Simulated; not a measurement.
AgF (honeycomb monolayer) at its r2SCAN geometry, run at 2 levels of theory. No spin polarisation and no zero-point or thermal motion; the cell was built from a prototype and may be hypothetical.

The LDA input:
```yaml
crystal:
  lattice:
    - [3.8694004437, 0.0, 0.0]
    - [-1.9347002218, 3.3509990816, 0.0]
    - [0.0, 0.0, 24.6]
  atoms:
    - { symbol: Ag, position: [0.3333333333, 0.6666666667, 0.3333333333] }
    - { symbol: F, position: [0.6666666667, 0.3333333333, 0.3333333333] }
  periodic: [true, true, false]
kpoints:
  mp_grid: { grid: [12, 12, 1] }
  band_path:
    path: [[0.0, 0.0, 0.0], [0.5, 0.0, 0.0], [0.3333333333, 0.3333333333, 0.0]]
    npoints: 1
hamiltonian:
  xc: lda
scf:
  occupations: { method: fixed }
  n_extra_bands: 4
output:
  forces: true
  stress: true
  eigenvalues: true
```

Main results, then, where recorded, the levels near the gap in eV from the Fermi energy (columns number the bands from 0), one row a point of the path (Γ, M, K):
```
Crystal: 2 atoms, lattice volume = 318.972 Å³
Symmetry: 12 space group operations
Space group: P-6m2 (ITA 187)
```
```
Basis set: ecut = 420 eV, 6299 PW (Γ)
k-points: 19 of 144 (time reversal used)
SCF 1 converged in 7 iterations: F = -8249.962667 eV  dr2 = 2.79e-9
Free energy (F): -8249.962667 eV
Fermi energy:    -5.580453 eV
--- 2D stress c σ (N/m, compression-positive) ---
       -1.575448       0.000000       0.000000
        0.000000      -1.575448       0.000000
        0.000000       0.000000       0.000000
  P = ½ c Tr σ = -1.5754 N/m
```
```tsv
band_10	band_11	band_12	band_13	band_14	band_15
-1.724	0.000	0.000	0.914	4.255	5.654
-1.427	-1.254	-0.943	4.552	5.782	6.324
-1.449	-1.372	-1.119	5.126	6.864	6.893
```

LDA gives a direct gap of 0.91 eV at Γ.

r2SCAN. Against the first input these blocks differ (the band path and keys that only write files left aside):
```yaml
hamiltonian:
  xc: r2scan
```

```
Basis set: ecut = 500 eV, 8063 PW (Γ)
k-points: 19 of 144 (time reversal used)
SCF 1 converged in 7 iterations: F = -8412.473971 eV  dr2 = 5.46e-8
Free energy (F): -8412.473971 eV
Fermi energy:    -5.330906 eV
--- 2D stress c σ (N/m, compression-positive) ---
        0.046738       0.000000       0.000000
        0.000000       0.046738       0.000000
        0.000000       0.000000       0.000000
  P = ½ c Tr σ = 0.0467 N/m
```
```tsv
band_10	band_11	band_12	band_13	band_14	band_15
-1.785	0.000	0.000	1.490	4.518	5.547
-1.468	-1.336	-0.941	5.218	6.310	6.786
-1.513	-1.375	-1.208	5.813	7.367	7.399
```

The r2SCAN gap is direct at Γ: 1.49 eV. The mean stress is close to zero (0.05 N/m).

Totals of different functionals can't be compared.

The runs are scalar-relativistic, without spin-orbit coupling.

Timing: 5 timed runs behind this (inputs of 2 atoms) took 4.9 s to 1.8 min of wall time each (median 12 s), on 2 threads of AMD EPYC 7R13 (Zen 3), plus one NVIDIA H100 GPU for 2 of the runs. Of these: LDA single point, 4.9 s on 2 threads; r2SCAN single point, 12 s on 2 threads; r2SCAN relaxation, 30 s on one NVIDIA H100 GPU, with 2 threads. The times give a sense of scale, and aren't a controlled comparison. The hosts were shared, so the times are rough. The program was a development build.
